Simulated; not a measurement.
## Relaxing BeAs3

Method: DFT PBE, scalar-relativistic, plane waves, PAW. Cutoff 420 eV, Γ-centred k mesh, Gaussian smearing, no spin polarisation in the final step.

BeAs3 was placed on the ReO3 structure type (Pm-3m, No. 221), with Be in place of Re, As in place of O, at a guessed volume.

```xyz
4
Lattice="4.4547 0.0000 0.0000 0.0000 4.4547 0.0000 0.0000 0.0000 4.4547" Properties=species:S:1:pos:R:3 pbc="T T T"
Be    0.0000    0.0000    0.0000
As    2.2274    0.0000    0.0000
As    0.0000    2.2274    0.0000
As    0.0000    0.0000    2.2274
```

Steps on the 10×10×10 mesh (4 atoms). 3 of 4 steps are shown, and the free energy counts from the last. Trial steps that were taken back and renewals of the plane-wave basis can be among the rows.

| step | ΔF (meV/atom) | V (Å³/atom) | P (GPa) |
| --- | --- | --- | --- |
| 1 | 2.7 | 22.10 | 1.48 |
| 2 | 0.1 | 22.63 | 0.14 |
| 4 | 0.0 | 22.69 | 0.01 |

A final relaxation ran on a 10×10×10 mesh. The relaxed crystal, Pm-3m (No. 221):

```cif
data_structure
_symmetry_space_group_name_H-M 'Pm-3m'
_symmetry_Int_Tables_number 221
_cell_length_a 4.4939
_cell_length_b 4.4939
_cell_length_c 4.4939
_cell_angle_alpha 90.000
_cell_angle_beta 90.000
_cell_angle_gamma 90.000
_cell_volume 90.75
loop_
_atom_site_label
_atom_site_type_symbol
_atom_site_symmetry_multiplicity
_atom_site_Wyckoff_symbol
_atom_site_fract_x
_atom_site_fract_y
_atom_site_fract_z
_atom_site_occupancy
Be1 Be 1 a 0.00000 0.00000 0.00000 1
As1 As 3 d 0.50000 0.00000 0.00000 1
```

| Item | Value |
| --- | --- |
| Volume per atom | 22.69 Å³ |
| Density | 4.28 g/cm³ |
| Energy over the elements | 0.66 eV/atom |
| Gap on the 10×10×10 mesh | 0 eV (a metal) |

The zero of energy is the elements' standard structures at the same level; no fitted shifts are applied.

The final run used a 10×10×10 mesh on its 4-atom cell and 0.10 eV smearing. The k mesh leaves about 4 meV/atom of noise in metals.

Symmetry constrained the relaxation, so the result can be a saddle point.

Cost: 2 runs of about 0.51 core-minutes in all, on Arm Neoverse V2 (shared hosts).